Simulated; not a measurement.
# Is this Li₃Pb structure a true minimum?

The structure comes from a generated guess, relaxed at this level; another structure or a mixture of phases may lie lower.

The calculation used DFT PBE, scalar-relativistic, plane waves, PAW. Cutoff 420 eV; k points 8×8×8 on the computed 8-atom cell (Γ-centred); Gaussian smearing, width 0.10 eV; no spin polarisation.

The cell below (8 atoms, space group Pm-3n (No. 223)) is relaxed within its symmetry.

```
CELL_PARAMETERS angstrom
5.37106 0.00000 0.00000
0.00000 5.37106 0.00000
0.00000 0.00000 5.37106
ATOMIC_POSITIONS crystal
Li 0.25000 0.50000 0.00000
Li 0.75000 0.50000 0.00000
Li 0.00000 0.25000 0.50000
Li 0.00000 0.75000 0.50000
Li 0.50000 0.00000 0.25000
Li 0.50000 0.00000 0.75000
Pb 0.00000 0.00000 0.00000
Pb 0.50000 0.50000 0.50000
```

For the test it was strained at random (σ = 1.5 % a component), the atoms were moved at random (σ = 0.05 Å), and all was relaxed again on a coarse 4×4×4 mesh (in the run’s order of axes) with 0.20 eV smearing, with no symmetry imposed.

These runs have no spin–orbit coupling, which can matter for Pb.

Problem. Is the structure stable against such a distortion?

Solution. It doesn't return. The energy falls by 16 meV/atom on that mesh, the volume changes by -1.6 %, and the end has space group R-3c (No. 167) at a loose tolerance. Relaxed again on a 6×6×6 mesh with 0.10 eV smearing, the new structure lies 12 meV/atom below the first (mesh in the axes of the run's cell; the cell below is made exact in the group named). Space group R-3c (No. 167), trigonal, a = 8.029 Å, c = 8.187 Å. Li is surrounded by 4 Li at 2.73–2.83 Å, 4 Pb at 3.00–3.04 Å and 4 Li at 3.22 Å; around Pb lie 12 Li at 3.00–3.04 Å.

```cif
data_structure
_symmetry_space_group_name_H-M 'P 1'
_symmetry_Int_Tables_number 1
_cell_length_a 5.3791
_cell_length_b 5.3791
_cell_length_c 5.3791
_cell_angle_alpha 96.543
_cell_angle_beta 96.543
_cell_angle_gamma 96.543
_cell_volume 152.35
loop_
_atom_site_label
_atom_site_type_symbol
_atom_site_fract_x
_atom_site_fract_y
_atom_site_fract_z
_atom_site_occupancy
Li1 Li 0.97070 0.25000 0.52930 1
Li2 Li 0.02930 0.75000 0.47070 1
Li3 Li 0.75000 0.47070 0.02930 1
Li4 Li 0.25000 0.52930 0.97070 1
Li5 Li 0.47070 0.02930 0.75000 1
Li6 Li 0.52930 0.97070 0.25000 1
Pb1 Pb 0.50000 0.50000 0.50000 1
Pb2 Pb 0.00000 0.00000 0.00000 1
```

Wall time of the runs with 8 atoms in the input, where recorded: PBE single point, 3.2 s; PBE cell relaxation (3 runs), 32 s to 2.3 min each. They ran on one thread of Arm Neoverse V1. Launch command: `dft run input.yaml --threads 1 --pin off --max-ram 2048MiB --backend cpu --events-out ev --progress --plain --runs-dir out`. The times give a sense of scale, and aren't a controlled comparison. The hosts were shared, so the times are rough. The program was a development build.
